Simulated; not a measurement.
# InReGeH, settings compared

Input:

```yaml
crystal:
  lattice:
    - [2.003364, 3.469924, 0.0]
    - [-2.003364, 3.469924, 0.0]
    - [0.0, 0.0, 4.632801]
  atoms:
    - { symbol: In, position: [0.6667, 0.6666, 0.5652] }
    - { symbol: H, position: [0.6667, 0.6666, 0.9293] }
    - { symbol: Ge, position: [0.3333, 0.3334, 0.4243] }
    - { symbol: Re, position: [0.0, 0.0, 0.0] }
  symmetry: { tolerance: 0.0003 }
kpoints:
  mp_grid: { grid: [5, 5, 4], shift: [0, 0, 0] }
magnetization:
  spin_polarized: false
scf:
  occupations: { method: fermi_dirac }
hamiltonian:
  pseudopotentials: { kind: paw }
  xc: pbe
basis:
  ecutwfc: 420
output:
  forces: true
  stress: true
  eigenvalues: true
  write_density: true
  write_potential: true
  elf: true
  volumetric_format: npy
relax:
  max_steps: 40
  cell: {}
```

The command:

```bash
dft run input.yaml --threads 1 --pin off --max-ram 2560MiB --backend cpu --events-out ev --progress --plain --runs-dir out
```

Origin of the cell: a known structure type with other elements, at an estimated volume, so it need not be a known compound.

The smearing width isn't typed, so it takes its default of 0.1 eV.

Output of this run (shortened):

```
Warning: the atoms were moved onto the symmetric positions of the space group found under crystal.symmetry.tolerance 3.0e-4 (fractional; no operation is sought that the atoms, as they stand i […]
Pseudopotentials: kind: paw
Pseudopotential: In, paw, valence charge 13, recommended cutoff 420 eV (normal), In.paw
Pseudopotential: H, paw, valence charge 1, recommended cutoff 420 eV (normal), H.paw
Pseudopotential: Ge, paw, valence charge 14, recommended cutoff 420 eV (normal), Ge.paw
Pseudopotential: Re, paw, valence charge 15, recommended cutoff 420 eV (normal), Re.paw
Functional definition: PBE
  exchange = pbe_x(kappa = kappa, mu = beta*pi^2/3)
  correlation = pbe_c(beta = beta)
Crystal: 4 atoms, lattice volume = 64.410 Å³
Basis set: ecut = 420 eV, 1287 PW (Γ), exchange–correlation on 54×54×64 points (8 copies of the dense FFT grid, shifted against one another)
Bands: 26, of which v1, the nominal top of the filled ones, is band 22 counted from 1 (21 counted from 0)
[… 11 lines left out …]
Initial density: superposition of atomic densities (neutral atoms: chi_scale 0, normalization atom), corrected by the library's trained network
Functional: x = pbe(κ = 0.804, μ = 0.219515), c = pbe(β = 0.066725)
SCF iter   1: F=—  HF=-20769.994122 eV  Δρ=7.54e-3  dr2=1.60e-2
SCF iter   2: F=—  HF=-20769.993347 eV  Δρ=4.21e-3  dr2=5.89e-3
SCF iter   3: F=—  HF=-20769.992813 eV  Δρ=4.10e-4  dr2=1.69e-4
SCF iter   4: F=—  HF=-20769.992806 eV  Δρ=1.42e-4  dr2=1.40e-5
SCF iter   5: F=—  HF=-20769.992762 eV  Δρ=5.61e-5  dr2=2.14e-6
SCF iter   6: F=—  HF=-20769.992761 eV  Δρ=2.42e-5  dr2=5.30e-7
SCF iter   7: F=-20769.992761 eV  HF=-20769.992761 eV  Δρ=1.13e-5  dr2=8.31e-8
relax step   1: F+E_penalty+E_count = -20769.992761 eV  Δ(F+E_penalty+E_count) = +0.000e0 eV  max|allowed force component| = 3.525e0 eV/Å  Δτ_max = 0.0000 Å  P = +6.991 GPa  Ω = 64.410 Å³  (7 […]
relax step   2: F+E_penalty+E_count = -20771.036793 eV  Δ(F+E_penalty+E_count) = -1.044e0 eV  max|allowed force component| = 3.412e0 eV/Å  Δτ_max = 0.1949 Å  P = +0.896 GPa  Ω = 65.114 Å³  en […]
relax step   3: F+E_penalty+E_count = -20771.928991 eV  Δ(F+E_penalty+E_count) = -8.922e-1 eV  max|allowed force component| = 2.990e0 eV/Å  Δτ_max = 0.1950 Å  P = -1.483 GPa  Ω = 64.707 Å³  e […]
relax step   4: F+E_penalty+E_count = -20772.695009 eV  Δ(F+E_penalty+E_count) = -7.660e-1 eV  max|allowed force component| = 1.964e0 eV/Å  Δτ_max = 0.1926 Å  P = -0.776 GPa  Ω = 63.794 Å³  e […]
relax step   5: F+E_penalty+E_count = -20773.202766 eV  Δ(F+E_penalty+E_count) = -5.078e-1 eV  max|allowed force component| = 7.069e-1 eV/Å  Δτ_max = 0.1959 Å  P = +2.684 GPa  Ω = 63.077 Å³ […]
[… 17 lines left out …]
relax step  23: F+E_penalty+E_count = -20775.337371 eV  Δ(F+E_penalty+E_count) = -5.424e-5 eV  max|allowed force component| = 1.355e-2 eV/Å  Δτ_max = 0.0043 Å  P = -0.058 GPa  Ω = 59.416 Å³ […]
relax step  24: F+E_penalty+E_count = -20775.337398 eV  Δ(F+E_penalty+E_count) = -2.726e-5 eV  max|allowed force component| = 6.296e-4 eV/Å  Δτ_max = 0.0016 Å  P = -0.002 GPa  Ω = 59.395 Å³ […]
relax step  25: F+E_penalty+E_count = -20775.341176 eV  Δ(F+E_penalty+E_count) = -3.778e-3 eV  max|allowed force component| = 2.343e-3 eV/Å  Δτ_max = 0.0000 Å  P = +0.071 GPa  Ω = 59.395 Å³  stress off target by 2.12e-1 GPa […]
relax step  26: F+E_penalty+E_count = -20775.341202 eV  Δ(F+E_penalty+E_count) = -2.539e-5 eV  max|allowed force component| = 1.066e-3 eV/Å  Δτ_max = 0.0020 Å  P = +0.005 GPa  Ω = 59.469 Å³ […]
relax step  27: F+E_penalty+E_count = -20775.341229 eV  Δ(F+E_penalty+E_count) = -2.699e-5 eV  max|allowed force component| = 1.055e-3 eV/Å  Δτ_max = 0.0000 Å  P = +0.005 GPa  Ω = 59.469 Å³  stress off target by 3.42e-2 GPa […]
SCF 27 converged in 6 iterations: F = -20775.341229 eV  dr2 = 1.11e-11
basis re-selected at this cell: Δ(F+E_penalty+E_count) = -2.699e-5 eV, ΔP = -0.000 GPa vs the last step (what re-selecting the basis moved, of the pressure what is left beyond the Pulay corre […]
SCF converged after 6 iterations
Free energy (F): -20775.341229 eV
Harris-Foulkes:  -20775.341229 eV  (|F-HF|=1.09e-11)
Internal energy: -20775.293042 eV  (E = F + TS)
E sigma→0 (E₀):  -20775.317136 eV
Entropy (-TS):   -0.048186 eV (-12.047 meV/atom)
Fermi energy:    14.390449 eV
--- Per-component energies (eV) ---
  E_band       = -249.755776
  E_kinetic    = 908.373240
  E_local      = -4342.402663  (includes V_loc(G=0)·N_el)
  E_nonlocal   = 836.942270
  E_hartree    = 1791.678937
  E_xc         = -703.627925
  E_vxc        = -479.580998  (∫ρ·V_xc dr)
  E_paw        = -14832.658590  (= ΣΔE_a)
  E_vpaw       = -756.444555  (= ΣTr[D̂ρ^β])
  E_aug_tail   = -0.000992  (compensation charges beyond the density's cutoff)
  E_ewald      = -4433.597321
  E_smearing   = -0.048186  (= −TS)
  Σ components = -20775.341229   (vs F -20775.341229, Δ=0.00e0)
--- Forces (eV/Å), atoms counted from 1 ---
  atom   1  In    -0.000000    -0.000000    -0.001055
  atom   2  H      0.000000    -0.000000     0.000163
  atom   3  Ge     0.000000     0.000000     0.000498
  atom   4  Re    -0.000000    -0.000000     0.000394
  max |Σ_I F_I| component: 7.02e-7 eV/Å
--- Stress (GPa, compression-positive) ---
       -0.009969       0.000000      -0.000000
        0.000000      -0.009969      -0.000000
        0.000000      -0.000000       0.034222
  P = ⅓ Tr σ = 0.0048 GPa (0.048 kbar)
--- Relaxed structure (24 steps of the walk, 22 accepted, 3 SCFs on fresh bases) ---
  F+E_penalty+E_count = -20775.341229 eV   max|allowed force component| = 1.055e-3 eV/Å   (the final SCF, on the basis selected at the relaxed cell)
  cell:  # Å, volume = 59.4686 Å³
    - [1.604839, 2.779663, 0.0]
    - [-1.604839, 2.779663, 0.0]
    - [0.0, 0.0, 6.665520]
  atoms:
    - { symbol: In, position: [0.666667, 0.666667, 0.641427] }
    - { symbol: H, position: [0.666667, 0.666667, 1.025272] }
    - { symbol: Ge, position: [0.333333, 0.333333, 0.263267] }
    - { symbol: Re, position: [-5.088e-17, 3.700e-17, -0.011167] }
```

The same input was run again with these changes:

1. `scf.mixing.preconditioner` default → none
2. `scf.mixing.preconditioner` default → kerker_dos; typed moments: none
3. `basis.xc_grid` default → 4
4. `scf.occupations.method` fermi_dirac → methfessel_paxton; `scf.occupations.width` default → 0.1; `scf.mixing.preconditioner` default → kerker_dos

| run | end | SCF iterations | volume (Å³/atom) | max force component (eV/Å) | moment (μB) | ΔE(σ→0) (meV/atom) |
| --- | --- | --- | --- | --- | --- | --- |
| base | converged | 189 | 14.87 | 0.001 | – | 0 |
| 1 | converged | 198 | 14.87 | 0.005 | – | -0.01 |
| 2 | converged | 189 | 14.87 | 0.004 | – | -0.01 |
| 3 | converged | 190 | 14.87 | 0.001 | – | 0.00 |
| 4 | converged | 210 | 14.91 | 0.000 | – | -0.24 |

Energies are compared only where functional, datasets, charge and starting cell are the same.

Caveats of the base run: no moments, though an odd count or open d shells may carry them; no spin-orbit coupling, though heavy elements are present; the k mesh is coarse if the cell is a metal; the relaxation held the start's symmetry, so the end may be a saddle point.

Time of the base run: 87 s on 1 thread of Arm Neoverse V2, with other jobs on the host, peak memory 0.38 GiB, from the program's own first density.
